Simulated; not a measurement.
Theory: DFT PBE, scalar-relativistic, plane waves, PAW. Cutoff 420 eV, Γ-centred meshes of about 0.25 Å⁻¹ or finer for metals and 0.3 Å⁻¹ for insulators (2π included), Gaussian smearing. No spin polarisation.

A search over trial structures of BeZn₂O₃ gave this relaxed cell.

```xyz
12
Lattice="4.6431 -2.6767 0.0000 4.6431 2.6767 0.0000 0.0000 0.0000 4.9238" Properties=species:S:1:pos:R:3 pbc="T T T"
Be    4.6431   -1.8447    2.4536
Be    4.6431    1.8447    4.9155
Zn    6.1264    0.9396    2.4627
Zn    6.1264   -0.9396    0.0008
Zn    3.1599   -0.9396    0.0008
Zn    3.1599    0.9396    2.4627
O     6.0026   -1.0024    2.9182
O     3.2836   -1.0024    2.9182
O     4.6431    2.0292    3.2339
O     6.0026    1.0024    0.4563
O     3.2836    1.0024    0.4563
O     4.6431   -2.0292    0.7720
```

**Question.** Is this structure dynamically stable?

**Answer.** As far as tested, yes. The phonons at Γ show no imaginary mode. After random moves of the atoms it relaxes back. Other q points weren't tested. The optical modes at Γ run from 113 to 698 cm⁻¹ without the long-range field that lifts LO modes in polar insulators. Around Be lie 4 O at 1.67–1.69 Å; Zn is surrounded by 4 O at 2.00–2.01 Å; around O on a site of symmetry 1 lie 1 Be at 1.67 Å and 3 Zn at 2.00–2.01 Å; O on a site of symmetry m has 2 Be at 1.67–1.69 Å and 2 Zn at 2.00 Å.

Wall-clock times, where recorded: PBE cell relaxation (12 atoms), 2.4 min on one thread; PBE phonon run, 11 min on 3 threads. They ran on Arm Neoverse V2. Launch command of the longer: `dft run input.yaml --threads 3 --pin off --max-ram 7680MiB --backend cpu --events-out ev --progress --plain --runs-dir out`. This isn't a like-for-like benchmark. The hosts were shared, so the times are rough. The program was a development build.
